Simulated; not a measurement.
Computed with DFT PBE, scalar-relativistic, plane waves, PAW. All cells share a 420 eV cutoff and Γ-centred k meshes spaced about 0.3 Å⁻¹ or finer (0.25 for metals, 2π included). No spin polarisation.

Relaxed structures of Na3LaO3, with energies over the first row. Coordination counts O atoms around La and Na (those within 1.25 times the shortest such distance or 1.15 times the sum of covalent radii; a plus sign parts nearer from farther groups; a slash parts the counts of unlike sites).

| # | form | sites | V (Å³/atom) | coordination | ΔE (meV/atom) |
| --- | --- | --- | --- | --- | --- |
| 1 | Pm-3m | Na 3d; La 1b; O 3c | 16.8 | Na 4, La 6 | 0 |
| 2 | P1 | Na 1a, 1a, 1a; La 1a; O 1a, 1a, 1a | 18.8 | Na 3/3+1/4, La 4 | 88 |

A further structure, relaxed alike:

```cif
data_structure
_symmetry_space_group_name_H-M 'I4mm'
_symmetry_Int_Tables_number 107
_cell_length_a 4.6442
_cell_length_b 4.6442
_cell_length_c 11.6167
_cell_angle_alpha 90.000
_cell_angle_beta 90.000
_cell_angle_gamma 90.000
_cell_volume 250.55
loop_
_atom_site_label
_atom_site_type_symbol
_atom_site_symmetry_multiplicity
_atom_site_Wyckoff_symbol
_atom_site_fract_x
_atom_site_fract_y
_atom_site_fract_z
_atom_site_occupancy
Na1 Na 4 b 0.50000 0.00000 0.14472 1
Na2 Na 2 a 0.50000 0.50000 0.47390 1
La1 La 2 a 0.00000 0.00000 0.38917 1
O1 O 4 b 0.50000 0.00000 0.44603 1
O2 O 2 a 0.00000 0.00000 0.18947 1
```

Question: Where does it fall in the ranking, and at what energy?

Answer: It falls between rows 1 and 2, 44 meV/atom above row 1, with space group I4mm (No. 107) and 17.9 Å³/atom. Counting O atoms around La and Na, this cell has Na 3/5, La 5 and row 1 has Na 4, La 6. Around Na on a site of symmetry 2mm lie 3 O at 2.31–2.38 Å, 2 Na at 3.05 Å, 4 Na at 3.28 Å, 1 O at 3.50 Å and 4 La at 3.67–3.77 Å; around Na on a site of symmetry 4mm lie 4 O at 2.34 Å, 1 O at 2.50 Å, 4 Na at 3.05 Å and 4 La at 3.43 Å; around La lie 5 O at 2.32–2.41 Å, 4 Na at 3.43 Å and 8 Na at 3.67–3.77 Å; O on a site of symmetry 2mm has 3 Na at 2.31–2.34 Å and 2 La at 2.41 Å; 1 more site not described.

With atoms moved at random, the further cell (by 8 meV/atom) fell into a lower structure and row 1 and row 2 came back.

Wall-clock times, where recorded: PBE cell relaxation (3 runs, 7 atoms), 34 s to 8.2 min each on one thread; PBE phonon run, 5.8 min on 3 threads. They ran on Intel Xeon at 2.7 GHz. Launch command of the longest: `dft run input.yaml --threads 1 --pin off --max-ram 2560MiB --backend cpu --events-out ev --progress --plain --runs-dir out`. The times give a sense of scale, and aren't a controlled comparison. The hosts were shared with other jobs. The program was a development build.
